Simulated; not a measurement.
Computed with DFT PBE, scalar-relativistic, plane waves, PAW. Cutoff 420 eV, Γ-centred meshes of about 0.25 Å⁻¹ or finer for metals and 0.3 Å⁻¹ for insulators (2π included), Gaussian smearing. No spin polarisation.

Relaxed structures of Tl₃O, with energies over the first row. Coordination counts Tl atoms around O (those within 1.25 times the shortest such distance or 1.15 times the sum of covalent radii; a plus sign parts nearer from farther groups; the shortest distance is added where it is long for a bond).

```tsv
#	form	sites	V (Å³/atom)	coordination	ΔE (meV/atom)
1	Amm2	Tl 2a, 4c; O 2b	26.0	O 6 from 2.6 Å	0
2	Cmmm	Tl 4k, 2c; O 2b	26.6	O 4	50
3	P-62m	Tl 3f; O 1a	30.3	O 3	73
4	Amm2	Tl 2b, 4c; O 2b	34.1	O 3+2	82
5	I4/mmm	Tl 4e, 2a; O 2b	27.1	O 2	90
```

A further structure, relaxed alike:

Space group P-6m2 (No. 187). a = 7.047 Å, b = 7.047 Å, c = 3.312 Å, α = 90.00°, β = 90.00°, γ = 120.00°
```json
{"atom": "Tl", "site": "3j", "symmetry": "mm2", "x": "0.5040", "y": "0.4960", "z": "0.0000"}
{"atom": "O", "site": "1f", "symmetry": "-6m2", "x": "0.6667", "y": "0.3333", "z": "0.5000"}
```

Q: Where does it fall in the ranking, and at what energy?

A: It is the highest, 124 meV/atom above row 1, with space group P-6m2 (No. 187) and 35.6 Å³/atom. Counting Tl atoms around O, this cell and row 1 both have O 6 from 2.6 Å. Tl has 2 O at 2.59 Å; around O lie 6 Tl at 2.59 Å and 2 O at 3.31 Å.

The k mesh leaves some 4 meV/atom of noise in the energy of each metallic cell. These runs have no spin–orbit coupling, which can matter for Tl. In Amm2 at 26.0 Å³/atom, Cmmm, P-62m, Amm2 at 34.1 Å³/atom, I4/mmm and others an odd number of electrons in the primitive cell allows no gap without spin; a larger cell or a magnetic state could open one. With atoms moved at random, row 2 (by 89 meV/atom) and row 3 (by 90 meV/atom) fell into a lower structure. Row 1, row 4, row 5 and the further cell had no clear such test and can be saddle points.

Time and hardware: 6 of the runs behind this (PBE cell relaxation; inputs of 4 atoms) took 79 s to 5.8 min of wall time each (median 2.1 min), on one thread of Intel Xeon at 2.7 GHz. Launch command: `dft run input.yaml --threads 1 --pin off --max-ram 2560MiB --backend cpu --events-out ev --progress --plain --runs-dir out`. The hosts were shared, so the times are rough. The program was a development build.
